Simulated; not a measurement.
Notes on a calculation: ScBi (rocksalt structure)

The computed numbers are results of PBEsol, scalar-relativistic (no spin polarisation) in a plane-wave PAW code at 420 eV, Γ-centred 10×10×10 mesh, 0.05 eV Gaussian smearing; PAW files: the program's generated set soft_2.

This is a trial structure made by placing the elements on a prototype's sites, so it needn't be the stable form.

The first cell:

```
Sc Bi
1.0
     0.00000    2.99500    2.99500
     2.99500    0.00000    2.99500
     2.99500    2.99500    0.00000
Sc Bi
1 1
Cartesian
  2.9950 2.9950 2.9950
  0.0000 0.0000 0.0000
```

The first steps of the search for zero pressure:

| run | level | k-mesh | kind | V (Å³/atom) | P (GPa) | gap on the mesh (eV) |
| --- | --- | --- | --- | --- | --- | --- |
| 1 | PBEsol | 10×10×10 | fixed cell | 26.87 | -1.6 | metal |

**Question.** At which volume does PBEsol reach zero pressure?

**Answer.** 26.19 Å³/atom, about 2.5 % under the start.

The steps that followed:

| run | level | k-mesh | kind | V (Å³/atom) | P (GPa) | E − E(final) (meV/atom) | gap on the mesh (eV) |
| --- | --- | --- | --- | --- | --- | --- | --- |
| 2 | PBEsol | 10×10×10 | fixed cell | 26.58 | -0.9 | 1.2 | metal |
| 3 | PBEsol | 10×10×10 | fixed cell | 26.19 | 0.0 | 0.0 | metal |

The final structure (symmetry read at 0.01 Å). It takes space group Fm-3m (No. 225, cubic). Conventional cell: a = 5.939 Å, b = 5.939 Å, c = 5.939 Å, α = 90.00°, β = 90.00°, γ = 90.00°. Sc (site symmetry m-3m) is surrounded by 6 Bi at 2.97 Å. Around Bi (site symmetry m-3m) lie 6 Sc at 2.97 Å. (Neighbours are counted to 15 % beyond the shortest distance.)

| atom | site | symmetry | x | y | z |
| --- | --- | --- | --- | --- | --- |
| Sc | 4b | m-3m | 0.5000 | 0.0000 | 0.0000 |
| Bi | 4a | m-3m | 0.0000 | 0.0000 | 0.0000 |

At the final geometry the gap, band path included, is zero (metallic). The equation of state gives B0 = 65 GPa and B0′ = 4.2. Against the elements' standard states, run alike and uncorrected, the formation energy is -0.74 eV/atom. 

**Why it comes out so.**

Formal charges Sc³⁺, Bi³⁻ balance and leave closed shells on every ion, yet the run finds no gap: the anions' valence bands overlap the cations' empty bands by 1.2 eV on the mesh. A better functional would shrink the overlap, but with one this large it would likely leave a semimetal or metal.

Scalar-relativistic only: spin–orbit splittings of the heavy atoms' levels are missing.

Cost: 8 of the runs behind this (PBEsol single point; inputs of 2 atoms) took 0.79 to 3 s of wall time each (median 0.89 s), on 4 threads (processor not recorded). Launch command: `dft run input.yaml --threads 4 --pin off --max-ram 4096MiB --backend cpu --events-out ev --progress --plain --runs-dir out`. The program was a development build.
